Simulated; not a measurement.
# ZrN under strain: ¹⁴N nuclear quadrupole resonance

Cell: a structure deposited in the COD, relaxed with PBE at fixed cell and then changed (z stretched by 2 %, ions relaxed).

```cif
data_structure
_symmetry_space_group_name_H-M 'P 1'
_symmetry_Int_Tables_number 1
_cell_length_a 3.2629
_cell_length_b 3.2629
_cell_length_c 3.2304
_cell_angle_alpha 60.329
_cell_angle_beta 60.329
_cell_angle_gamma 59.343
_cell_volume 24.31
loop_
_atom_site_label
_atom_site_type_symbol
_atom_site_fract_x
_atom_site_fract_y
_atom_site_fract_z
_atom_site_occupancy
Zr1 Zr 0.00000 0.00000 0.00000 1
N2 N 0.50000 0.50000 0.50000 1
```

Sites (sets of like atoms) are named by element and the number of their first atom in this list.

Level of theory: DFT, PBE, plane waves and PAW, scalar-relativistic, 420 eV cutoff, Γ-centred 18×18×18 k-points, Fermi–Dirac smearing 0.05 eV.

¹⁴N: I = 1, Q = 20.44 mb (year-2017 value). Static lattice, zero field.

Q: Predict the zero-field ¹⁴N lines of each site.

A: For I = 1 the lines are ν± = (3/4)|C_Q|(1 ± η/3) and ν₀ = |C_Q|η/2.

```
site  atoms  V_zz (10²¹ V/m²)  C_Q (MHz)     η  line frequencies (MHz)
   N      2              0.66      0.326  0.00                   0.244
```

An axis of threefold or higher order runs through N, so V_zz lies along it and η is zero.

With no gap above 0.1 eV, as in a metal, the gradients can converge slowly in k. Without spin–orbit coupling (the program notes it for Zr) the gradients can shift by some per cent, and by up to a factor of two, as the program warns.

Timing: the run behind this (2 atoms in its input) took 10 s (wall time) on one thread of Intel Xeon Platinum 8488C (Sapphire Rapids), with a peak memory of 0.55 GiB. Command: `dft run input.yaml --threads 1 --pin off --max-ram 3072MiB --backend cpu --events-out ev --progress --plain --runs-dir out`. The host was shared, so the time is rough. The program was a development build.
